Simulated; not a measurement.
## ZnSb, a strained cell with displaced atoms

```
Zn Sb
1.0
     6.39480    0.03387    0.13983
     0.04217    7.81439   -0.19782
     0.18249   -0.20737    8.23501
Zn Sb
8 8
Direct
  0.44955 0.15065 0.85495
  0.05586 0.87425 0.36228
  0.93904 0.41122 0.11468
  0.60767 0.63169 0.63316
  0.55543 0.88323 0.12602
  0.99118 0.15244 0.62835
  0.06139 0.61832 0.88174
  0.47142 0.33775 0.38381
  0.12389 0.07103 0.11188
  0.34262 0.89125 0.64199
  0.67135 0.39095 0.89267
  0.89861 0.58629 0.40209
  0.88285 0.88874 0.87283
  0.67950 0.05744 0.36966
  0.38174 0.56057 0.12263
  0.11642 0.43298 0.60337
```

Single point with r2SCAN, no spin polarisation. Cutoff 500 eV, PAW datasets, 3×3×3 Γ-centred k mesh, fermi-dirac filling (width 0.1 eV).

- Electronic structure: Counting bands on this mesh leaves a gap of 0.22 eV, but it is narrow, so a finer mesh and a narrower smearing would have to settle it.
- Formation energy: 0.14 eV an atom against the elements' usual phases (free molecules for gases, crystals otherwise, with no correction for O₂ or N₂), so at this geometry it isn't bound against them. Relaxing would lower it.
- Charges: Bader charges in e: Zn +0.27 to +0.34, Sb -0.38 to -0.25. In the mean Zn gives up most and Sb takes most.
- Forces: The largest is on Sb16: 3.53 eV/Å, components (3.34, 0.13, 1.13). It makes 109° with the line to a nearest neighbour, Zn6 at 2.36 Å.

Origin: a strained cell with displaced atoms, so it need not be a known compound. Caveats: the k mesh is coarse if the cell is a metal; atoms or cell far from equilibrium; the gap is not wide against the smearing.

Timing: the run behind this (16 atoms in its input) took 8 min on 2 threads (processor not recorded). The program was a development build.
